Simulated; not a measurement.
**Calculated with an electronic-structure code: Zn3Sb2, relaxation**

Input:

```yaml
crystal:
  lattice:
    - [4.58406459, -0.00077276, 0.00026726]
    - [-2.29270096, 3.97036258, 0.00045845]
    - [0.00042242, 0.00108107, 7.24720935]
  atoms:
    - { symbol: Zn, position: [0.3584, 0.705732, 0.639313] }
    - { symbol: Zn, position: [0.674737, 0.331917, 0.384994] }
    - { symbol: Sb, position: [0.298778, 0.662198, 0.223845] }
    - { symbol: Sb, position: [0.664942, 0.34961, 0.765433] }
    - { symbol: Zn, position: [0.994957, 0.012113, 0.016844] }
kpoints:
  mp_grid: { grid: [5, 5, 3], shift: [0.0, 0.0, 0.5] }
magnetization:
  spin_polarized: false
scf:
  occupations: { method: fermi_dirac }
  lower_state_search: "off"
hamiltonian:
  pseudopotentials: { kind: paw }
  xc: lda
basis:
  ecutwfc: 420
  fft_grid_basis: typed
relax:
  max_steps: 40
  cell: { p_target: 0.0 }
output:
  forces: true
  stress: true
  eigenvalues: true
  populations: true
  elf: true
  write_potential: true
  volumetric_format: npy
  dos:
    e_range: [-12, 8]
    de: 0.05
    projected: { site_lists: { Sb: [Sb], Zn: [Zn] } }
  bader: false
checkpoint:
  read: saved_state
```

Run with:

```bash
dft run input.yaml --threads 2 --pin off --max-ram 3584MiB --backend cpu --events-out ev --progress --plain --runs-dir out
```

Origin of the cell: a known structure type with other elements, at an estimated volume, so it need not be a known compound.

The smearing width isn't typed, so it takes its default of 0.1 eV.

The saved state is a converged single point of the same cell.

Steps («new basis» is an SCF on plane waves selected anew at the same cell):

```tsv
step	ΔF (meV/atom)	max force component (eV/Å)	P (GPa)	volume (Å³)	SCF iterations	step was
1	0.0	0.213	-7.92	131.89	6	accepted
2	-141.2	0.382	-4.17	115.66	7	accepted
3	-197.0	0.346	0.93	103.42	7	accepted
4	-206.9	0.116	0.85	102.52	7	accepted
5	-208.9	0.069	-0.11	104.01	6	accepted
6	-209.4	0.027	-0.03	103.87	5	accepted
7	-210.2	0.158	0.18	103.36	7	accepted
8	-211.2	0.054	0.03	103.59	5	accepted
9	-212.6	0.039	0.01	103.39	5	accepted
10	-212.9	0.032	0.01	103.30	7	accepted
11	-213.0	0.011	-0.02	103.38	5	accepted
12	-213.0	0.005	0.01	103.31	7	accepted
13	-212.2	0.005	-0.01	103.31	7	new basis
```

Step 1, with forces in eV/Å:

```xyz
5
Lattice="4.584 -0.001 0.000 -2.293 3.970 0.000 0.000 0.001 7.247" Properties=species:S:1:pos:R:3:forces:R:3 pbc="T T T" step=1
Zn    0.025    2.802    4.634   -0.112   -0.213   -0.188
Zn    2.332    1.318    2.790   -0.109   -0.035    0.032
Sb   -0.149    2.629    1.623    0.037    0.052    0.059
Sb    2.247    1.388    5.548    0.117    0.177   -0.064
Zn    4.533    0.047    0.122    0.067    0.018    0.162
```

Step 2, with forces in eV/Å:

```xyz
5
Lattice="4.361 0.000 -0.013 -2.180 3.787 0.012 -0.020 0.010 7.003" Properties=species:S:1:pos:R:3:forces:R:3 pbc="T T T" step=2
Zn   -0.013    2.641    4.437   -0.104   -0.105   -0.319
Zn    2.178    1.260    2.695   -0.185   -0.029    0.060
Sb   -0.125    2.521    1.577    0.177    0.053   -0.135
Sb    2.142    1.351    5.372    0.122    0.094    0.382
Zn    4.329    0.055    0.125   -0.011   -0.014    0.013
```

Step 3, with forces in eV/Å:

```xyz
5
Lattice="4.139 0.005 -0.027 -2.065 3.616 0.025 -0.043 0.021 6.906" Properties=species:S:1:pos:R:3:forces:R:3 pbc="T T T" step=3
Zn   -0.049    2.506    4.270   -0.007    0.046   -0.346
Zn    2.012    1.216    2.705    0.023   -0.003    0.283
Sb   -0.077    2.420    1.508    0.045    0.040    0.131
Sb    2.041    1.314    5.407    0.007   -0.066    0.119
Zn    4.111    0.053    0.102   -0.068   -0.017   -0.187
```

Step 4, with forces in eV/Å:

```xyz
5
Lattice="4.045 0.002 -0.020 -2.021 3.546 0.012 -0.031 0.004 7.145" Properties=species:S:1:pos:R:3:forces:R:3 pbc="T T T" step=4
Zn   -0.046    2.438    4.277    0.009    0.017    0.052
Zn    1.974    1.196    2.940    0.015    0.005   -0.090
Sb   -0.066    2.381    1.596    0.002    0.029    0.007
Sb    2.002    1.261    5.601   -0.020   -0.043    0.116
Zn    4.010    0.048    0.058   -0.006   -0.007   -0.085
```

Step 5, with forces in eV/Å:

```xyz
5
Lattice="4.078 0.006 -0.015 -2.034 3.586 0.002 -0.023 -0.009 7.108" Properties=species:S:1:pos:R:3:forces:R:3 pbc="T T T" step=5
Zn   -0.041    2.457    4.282    0.000    0.016   -0.039
Zn    2.001    1.210    2.903   -0.005   -0.007   -0.034
Sb   -0.062    2.414    1.577    0.013    0.024    0.069
Sb    2.018    1.257    5.585   -0.003   -0.030    0.040
Zn    4.044    0.052    0.046   -0.005   -0.004   -0.035
```

Step 6, with forces in eV/Å:

```xyz
5
Lattice="4.067 0.014 -0.010 -2.022 3.595 -0.005 -0.016 -0.018 7.090" Properties=species:S:1:pos:R:3:forces:R:3 pbc="T T T" step=6
Zn   -0.037    2.463    4.267   -0.005    0.019   -0.001
Zn    2.004    1.215    2.893    0.002   -0.019    0.000
Sb   -0.051    2.429    1.577    0.005    0.027    0.011
Sb    2.017    1.250    5.581   -0.006   -0.025   -0.001
Zn    4.033    0.058    0.037    0.003   -0.002   -0.009
```

Step 7, with forces in eV/Å:

```xyz
5
Lattice="3.957 0.059 0.018 -1.927 3.662 -0.039 0.028 -0.055 7.077" Properties=species:S:1:pos:R:3:forces:R:3 pbc="T T T" step=7
Zn   -0.013    2.541    4.242    0.005   -0.002    0.089
Zn    2.007    1.221    2.894    0.006   -0.004    0.072
Sb    0.014    2.524    1.586   -0.003   -0.001   -0.158
Sb    1.985    1.229    5.601   -0.016    0.061   -0.101
Zn    3.930    0.100    0.020    0.009   -0.054    0.099
```

Step 8, with forces in eV/Å:

```xyz
5
Lattice="3.987 0.033 0.004 -1.965 3.641 -0.021 0.007 -0.034 7.105" Properties=species:S:1:pos:R:3:forces:R:3 pbc="T T T" step=8
Zn   -0.026    2.522    4.267    0.003    0.025    0.025
Zn    1.993    1.215    2.906   -0.001   -0.038    0.033
Sb   -0.016    2.489    1.588    0.011    0.021   -0.054
Sb    1.985    1.244    5.604   -0.018   -0.015   -0.031
Zn    3.956    0.066    0.032    0.006    0.007    0.028
```

Step 9, with forces in eV/Å:

```xyz
5
Lattice="3.916 0.021 0.006 -1.940 3.686 -0.024 0.010 -0.039 7.143" Properties=species:S:1:pos:R:3:forces:R:3 pbc="T T T" step=9
Zn   -0.028    2.579    4.282    0.012    0.003    0.016
Zn    1.955    1.193    2.928   -0.017   -0.021    0.018
Sb   -0.012    2.523    1.593    0.005   -0.018   -0.011
Sb    1.938    1.246    5.628   -0.009   -0.003   -0.015
Zn    3.883    0.042    0.041    0.009    0.039   -0.008
```

Step 10, with forces in eV/Å:

```xyz
5
Lattice="3.889 0.001 0.000 -1.944 3.717 -0.022 0.001 -0.040 7.146" Properties=species:S:1:pos:R:3:forces:R:3 pbc="T T T" step=10
Zn   -0.035    2.603    4.287    0.008    0.005   -0.014
Zn    1.920    1.167    2.929   -0.009    0.005   -0.012
Sb   -0.024    2.529    1.588   -0.005   -0.032    0.021
Sb    1.910    1.247    5.623    0.005    0.005    0.006
Zn    3.858    0.037    0.039    0.001    0.017   -0.001
```

Step 13, with forces in eV/Å:

```xyz
5
Lattice="3.902 0.000 0.001 -1.951 3.711 -0.017 0.001 -0.031 7.134" Properties=species:S:1:pos:R:3:forces:R:3 pbc="T T T" step=13
Zn   -0.029    2.608    4.282   -0.002    0.001   -0.003
Zn    1.920    1.163    2.922    0.002   -0.002    0.003
Sb   -0.030    2.509    1.588   -0.002    0.000    0.004
Sb    1.921    1.262    5.616    0.001    0.001   -0.005
Zn    3.872    0.046    0.044    0.000   -0.001    0.000
```

```
Free energy lowered by                                                                 : 212.2 meV/atom
Volume change                                                                          : -21.67 %
Final pressure                                                                         : -0.01 GPa
Relaxation steps listed                                                                : 13
Formation energy (elements under the same functional, gases as molecules, uncorrected) : 0.086 eV/atom
Gap on the mesh                                                                        : none (metal)
```

Caveats: no spin-orbit coupling, though heavy elements are present; the k mesh is coarse if the cell is a metal.

Time: 3.8 min on 2 threads of Arm Neoverse V1, on a shared host, peak memory 0.46 GiB, from a saved density.
